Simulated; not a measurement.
This Al3CrN4 structure is the end of a relaxation. The cell was found from a structure generator's guess, not taken from experiment.

These are results of an electronic-structure code, DFT PBE, scalar-relativistic, plane waves, PAW, not measurements. Cutoff 420 eV, Γ-centred mesh, Gaussian smearing, collinear spin.

```xyz
8
Lattice="4.4362 0.0000 0.0000 0.0000 4.4362 0.0000 0.0000 0.0000 4.4362" Properties=species:S:1:pos:R:3 pbc="T T T"
Al    2.2181    0.0000    0.0000
Al    0.0000    0.0000    2.2181
Al    0.0000    2.2181    0.0000
Cr    2.2181    2.2181    2.2181
N     3.3462    1.0900    3.3462
N     3.3462    3.3462    1.0900
N     1.0900    1.0900    1.0900
N     1.0900    3.3462    3.3462
```

The zero of energy is the elements' standard structures at the same level (N₂ as a molecule); no fitted shifts are applied.

(1) Find its symmetry and describe it.

(2) What is its formation energy per atom?

(3) Is it a metal?

(4) Which magnetic moments does it keep?

## Answers

(1) P-43m (No. 215), with Al and Cr ordered on zinc blende sites. Conventional cell: a = 4.436 Å. Around Al lie 4 N at 1.91 Å; Cr is surrounded by 4 N at 1.95 Å; N is surrounded by 3 Al at 1.91 Å and 1 Cr at 1.95 Å.

(2) −0.95 eV/atom.

(3) Yes, bands cross the Fermi level on the 8×8×8 mesh.

(4) 0.38 μB per atom net, the space between the atoms included; by site: Cr 2.2 μB.

The last run used collinear spin, an 8×8×8 mesh for its 8-atom cell and Gaussian smearing of 0.10 eV. Another magnetic order may lie lower. A structure relaxed within its symmetry needn't be a true minimum. Another cell of Al3CrN4 relaxed alike, in P-4m2, lies 66 meV/atom lower, so this cell isn't the stable form at this level.

Wall times with 8 atoms in the input, where recorded: PBE single point, 17 s; PBE cell relaxation (3 runs), 79 s to 7.6 min each. They ran on one thread of Intel Xeon at 2.5 GHz (Skylake/Cascade Lake). Launch command: `dft run input.yaml --threads 1 --pin off --max-ram 2560MiB --backend cpu --events-out ev --progress --plain --runs-dir out`. Each time covers all that its run computed. The hosts were shared with other jobs. The program was a development build.
